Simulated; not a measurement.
**Ga₃BSb₄ (P-43m)**

Theory: DFT PBE, scalar-relativistic, plane waves, PAW.

Cutoff 420 eV; k points 6×6×6 on the computed 8-atom cell (Γ-centred); Gaussian smearing, width 0.10 eV; no spin polarisation.

The structure is relaxed at this level of theory with its symmetry kept, and needn't be the ground state of this composition.

```
Ga B Sb
1.0
     5.97928    0.00000    0.00000
     0.00000    5.97928    0.00000
     0.00000    0.00000    5.97928
Ga B Sb
3 1 4
Direct
  0.50000 0.00000 0.00000
  0.00000 0.00000 0.50000
  0.00000 0.50000 0.00000
  0.50000 0.50000 0.50000
  0.72953 0.27047 0.72953
  0.72953 0.72953 0.27047
  0.27047 0.27047 0.27047
  0.27047 0.72953 0.72953
```

```json
{"Space group": "P-43m (No. 215)", "Volume per atom": "26.72 Å³", "Formation energy from the elements' standard states (uncorrected)": "+0.061 eV/atom", "Kohn–Sham band gap": "zero, with almost no states at the Fermi level", "Density of states at the Fermi level": "0.0 states/eV per cell", "Orbital (Löwdin) character within 0.5 eV of the Fermi level": "Sb 5p 56 %, Ga 4p 24 %", "Bader charge by site (e)": "Ga (3 in the cell) 0.29, B (1 in the cell) -0.34, Sb (4 in the cell) -0.14"}
```

Spin-orbit coupling is left out, which matters for the bands of heavy elements.

The cell was found from a structure generator's guess, not taken from experiment. Löwdin shares on free-atom orbitals overweight diffuse shells.

Wall time of the runs with 8 atoms in the input, where recorded: PBE cell relaxation, 52 s; PBE single point, 2.1 min. They ran on one thread of Intel Xeon 6975P-C (Granite Rapids). Launch command: `dft run input.yaml --threads 1 --pin off --max-ram 2560MiB --backend cpu --events-out ev --progress --plain --runs-dir out`. Each time covers all that its run computed. The hosts were shared, so the times are rough. The program was a development build.
